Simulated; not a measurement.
Level of theory: DFT PBE, scalar-relativistic, plane waves, PAW. All cells share a 420 eV cutoff and Γ-centred k meshes spaced at most about 0.3 Å⁻¹ (about 0.25 or finer for metals, 2π included). No spin polarisation.

These are static total energies at zero pressure.

Compare these two cells of Y2Be2Te3S2, each relaxed at this level.

A.

```
Y Be Te S
1.0
     5.82775    0.00000    0.00000
    -2.86545    6.72354    0.00000
    -2.24163   -1.06203    7.14439
Y Be Te S
2 2 3 2
Direct
  0.18633 0.92113 0.85781
  0.55187 0.53074 0.02377
  0.51284 0.34037 0.40463
  0.54099 0.64064 0.62983
  0.82763 0.68736 0.44934
  0.25373 0.28974 0.60775
  0.06420 0.55075 0.03031
  0.64162 0.86171 0.83355
  0.42079 0.17754 0.16301
```

B.

```
Y Be Te S
1.0
    -2.79161    2.79161    6.91428
     2.79161   -2.79161    6.91428
     2.79161    2.79161   -6.91428
Y Be Te S
2 2 3 2
Direct
  0.50000 0.00000 0.50000
  0.00000 0.50000 0.50000
  0.24247 0.24247 0.00000
  0.75753 0.75753 0.00000
  0.25000 0.75000 0.50000
  0.75000 0.25000 0.50000
  0.50000 0.50000 0.00000
  0.90190 0.90190 0.00000
  0.09810 0.09810 0.00000
```

Problem. Which is lower in energy, and by how much?

Solution. A is lower, by 0.31 eV/atom. A has space group P1 (No. 1), 31.1 Å³/atom and a gap of 1.51 eV on its mesh; B has space group I4/mmm (No. 139), 23.9 Å³/atom and no gap. Counting S or Te atoms around Be and Y (for each partner element, those within 1.25 times its shortest distance or 1.15 times the sum of covalent radii, where it is the nearest in units of that sum or under 1.3; a plus sign parts groups by distance over the sum of covalent radii), A has Y 6, Be 3 and B has Y 2+6, Be 1+4. The lower one is the more open, so pressure narrows the difference. In A, Y on its first site is surrounded by 1 S at 2.59 Å, 2 S at 2.91–2.98 Å, 1 Te at 2.94 Å, 2 Te at 3.17–3.28 Å and 1 Be at 3.37 Å; around Be on its first site lie 1 S at 1.98 Å, 2 Te at 2.39–2.42 Å, 1 Be at 2.68 Å and 1 Y at 3.24 Å; Te on its first site is surrounded by 2 Be at 2.38–2.42 Å and 2 Y at 3.11–3.17 Å; S on its first site is surrounded by 1 Be at 2.00 Å and 3 Y at 2.78–2.98 Å; 5 more sites not described. In B, Y has 2 Te at 2.79 Å, 4 S at 3.10 Å and 2 Te at 3.46 Å; around Be lie 1 S at 2.00 Å and 4 Te at 2.79 Å; around Te on a site of symmetry -4m2 lie 4 Be at 2.79 Å and 2 Y at 3.46 Å; S is surrounded by 1 Be at 2.00 Å, 1 S at 2.71 Å and 4 Y at 3.10 Å; 1 more site not described. Origin: A, invented, then shaken at random and relaxed again; B, invented.

These runs have no spin–orbit coupling, which can matter for Te. Kohn–Sham gaps at this level usually fall short of measured ones. The missing spin–orbit coupling can work the other way here. Cells relaxed within their symmetry can be saddle points.
